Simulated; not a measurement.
Level of theory: DFT PBE, scalar-relativistic, plane waves, PAW. Cutoff 420 eV, Γ-centred meshes of about 0.25 Å⁻¹ or finer for metals and 0.3 Å⁻¹ for insulators (2π included), Gaussian smearing. No spin polarisation.

These are static total energies at zero pressure.

Two forms of BiTe3 were relaxed alike.

A.

```cif
data_structure
_symmetry_space_group_name_H-M 'Cmcm'
_symmetry_Int_Tables_number 63
_cell_length_a 6.4516
_cell_length_b 19.0216
_cell_length_c 4.4479
_cell_angle_alpha 90.000
_cell_angle_beta 90.000
_cell_angle_gamma 90.000
_cell_volume 545.85
loop_
_atom_site_label
_atom_site_type_symbol
_atom_site_symmetry_multiplicity
_atom_site_Wyckoff_symbol
_atom_site_fract_x
_atom_site_fract_y
_atom_site_fract_z
_atom_site_occupancy
Bi1 Bi 4 c 0.00000 0.31345 0.75000 1
Te1 Te 4 c 0.00000 0.42675 0.25000 1
Te2 Te 4 c 0.50000 0.44424 0.25000 1
Te3 Te 4 c 0.00000 0.18671 0.25000 1
```

B.

```cif
data_structure
_symmetry_space_group_name_H-M 'R-3m:H'
_symmetry_Int_Tables_number 166
_cell_length_a 4.6023
_cell_length_b 4.6023
_cell_length_c 21.9683
_cell_angle_alpha 90.000
_cell_angle_beta 90.000
_cell_angle_gamma 120.000
_cell_volume 402.97
loop_
_atom_site_label
_atom_site_type_symbol
_atom_site_symmetry_multiplicity
_atom_site_Wyckoff_symbol
_atom_site_fract_x
_atom_site_fract_y
_atom_site_fract_z
_atom_site_occupancy
Bi1 Bi 3 a 0.00000 0.00000 0.00000 1
Te1 Te 6 c 0.33333 0.66667 0.91761 1
Te2 Te 3 b 0.66667 0.33333 0.83333 1
```

Question: Which would you expect to be lower, and how large is the difference?

Answer: A is lower, by 69 meV/atom. A has space group Cmcm (No. 63), 34.1 Å³/atom and no gap on its mesh; B has space group R-3m (No. 166), 33.6 Å³/atom and no gap. In A, Bi is surrounded by 6 Te at 3.10–3.28 Å; Te on its first site has 2 Bi at 3.10 Å, 2 Te at 3.24 Å and 2 Te at 3.57 Å; Te on its second site is surrounded by 6 Te at 3.07–3.34 Å; 1 more site not described. In B, Bi is surrounded by 6 Te at 3.21 Å; around Te on a site of symmetry 3m lie 3 Bi at 3.21 Å and 3 Te at 3.24 Å; Te on a site of symmetry -3m is surrounded by 6 Te at 3.24 Å. Both come from trial cells of a structure search, whose lowest cell (R-3m, 35.5 Å³/atom) lies 36 meV/atom below the lower of the two.

These runs have no spin–orbit coupling, which can matter for Bi and Te. In R-3m an odd number of electrons in the primitive cell allows no gap without spin; a larger cell or a magnetic state could open one. Cells relaxed within their symmetry can be saddle points. Some candidate types were left out of the draw beforehand, so a known form may be missing.

Time and hardware: 3 of the runs behind this (PBE cell relaxation; inputs of 4 to 8 atoms) took 3.9 to 9.3 min of wall time each, on 1 to 4 threads of Intel Xeon Platinum 8259CL (Skylake/Cascade Lake). Launch command of the longest: `dft run input.yaml --threads 1 --pin off --max-ram 2560MiB --backend cpu --events-out ev --progress --plain --runs-dir out`. The hosts were shared, and the program was a development build.
